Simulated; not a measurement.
**SrCd in the CsCl-type structure**

Computed with an electronic-structure code (plane waves, PAW, 420 eV cutoff): PBE, scalar-relativistic, no spin polarisation, 8×8×8 k-mesh, Gaussian smearing of 0.05 eV; PAW files: the program's generated set soft_2.

```
Sr Cd
1.0
     4.06267    0.00000    0.00000
     0.00000    4.06267    0.00000
     0.00000    0.00000    4.06267
Sr Cd
1 1
Direct
  0.00000 0.00000 0.00000
  0.50000 0.50000 0.50000
```

The start was a prototype's sites filled with these elements; the Crystallography Open Database holds the compound in this structure.

The run above is the reference. The same cell was run again with other input settings; several of them aren't fit for production, so the rows show the settings' effect and aren't properties of the material.

```tsv
keys changed	outcome	ΔE (meV/atom)	P (GPa)	gap on the mesh (eV)	cell moment (μB)	largest force component (eV/Å)	SCF iterations	rough core-seconds	new warnings
none (reference)	converged	0.0	0.0	metal	–	0.000	–	–	–
scf.lower_state_search: "full"; basis.ecutwfc: 420 → "300 eV"	converged	63.0	0.0	metal	–	0.000	8	30	cutoff below recommended
accuracy: "low"; scf.convergence.dr2_threshold: 1e-08; kpoints.mp_grid.grid: [8, 8, 8] → [6, 6, 6]	converged	-9.9	0.1	metal	–	0.000	6	1.4	stress scf threshold loose
basis.xc_grid: 3; accuracy: "low"; basis.ecutwfc: 420 → "51.4 Ry"	converged	-1.1	0.0	metal	–	0.000	7	3	–
kpoints.mp_grid.grid: [8, 8, 8] → [5, 5, 5]; scf.initial_density.chi_scale: 0.3	converged	-22.6	-0.2	metal	–	0.000	9	0.9	–
kpoints.mp_grid.shift: [0.5, 0.5, 0.5]; scf.mixing.preconditioner: "none"	converged	-8.2	0.3	metal	–	0.000	6	1.4	–
crystal.symmetry: {"detect": false}; hamiltonian.dispersion: "d3bj"	converged	–	-1.4	metal	–	0.000	7	16	–
scf.initial_density.chi_scale: 0.0; scf.occupations.width: 0.05 → 0.01	converged	0.0	0.0	metal	–	0.000	7	1.9	–
scf.mixing.preconditioner: "local_kerker"; basis.xc_grid: 4	converged	0.0	0.0	metal	–	0.000	6	1.8	–
```

ΔE is the energy with the smearing extrapolated to zero. It is left out where the change alters the Hamiltonian or the spin treatment. The varied runs start from atomic densities (corrected by the program's trained start where that serves), with the default search for lower states unless a row changes it.

Problem. What happens with these changes: basis.ecutwfc: 420 → "700 eV"; scf.occupations.method: "gaussian" → "fermi_dirac"; scf.occupations.width: 0.05 → 0.2; kpoints.mp_grid.grid: [8, 8, 8] → [5, 5, 5]?

Solution. outcome converged, ΔE (meV/atom) -27.1, P (GPa) 0.1, gap on the mesh (eV) metal, largest force component (eV/Å) 0.000, SCF iterations 7, rough core-seconds 1.4.

The pair part of a dispersion correction pulls inward (a three-body part mostly pushes out), and in metals and ionic crystals with large ions it often overbinds. The relaxed cell is 5 % larger in volume than the cell of this structure in the Crystallography Open Database (32.07 Å³/atom, 1954).

Hardware for the timed runs behind this: 2 threads of Intel Xeon Platinum 8375C (Ice Lake). The hosts were shared with other jobs. The program was a development build.
